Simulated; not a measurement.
**Equation of state of bismuth, diamond**

The calculation used DFT, PBEsol, plane waves (420 eV) with PAW, scalar-relativistic. The PAW files were generated under PBE, with cores re-solved for the functional.

The cell is scaled uniformly from the relaxed one, with fractional coordinates and shape fixed. Energies are extrapolated to zero smearing, pressures are those at the given smearing. Magnetic state: spin not included.

```json
{"V (Å³/atom)": "40.572", "E − E₀ (meV/atom)": "84.5", "P (GPa)": "5.44"}
{"V (Å³/atom)": "42.416", "E − E₀ (meV/atom)": "34.6", "P (GPa)": "3.21"}
{"V (Å³/atom)": "44.260", "E − E₀ (meV/atom)": "7.9", "P (GPa)": "1.41"}
{"V (Å³/atom)": "46.104", "E − E₀ (meV/atom)": "0.0", "P (GPa)": "-0.04"}
{"V (Å³/atom)": "47.948", "E − E₀ (meV/atom)": "7.1", "P (GPa)": "-1.21"}
{"V (Å³/atom)": "49.792", "E − E₀ (meV/atom)": "26.5", "P (GPa)": "-2.15"}
{"V (Å³/atom)": "51.637", "E − E₀ (meV/atom)": "55.6", "P (GPa)": "-2.90"}
```

**Question.** Fit a third-order Birch-Murnaghan equation.

**Answer.** V₀ = 46.09 Å³/atom, B₀ = 33 GPa, B₀′ = 4.4.

Cost: 7 timed runs behind this (PBEsol equation of state; inputs of 2 atoms) needed 1.7 to 2.7 s of wall time each (median 2.2 s), on 2 threads of Arm Neoverse V1. The hosts were shared, so the times are rough. The program was a development build.
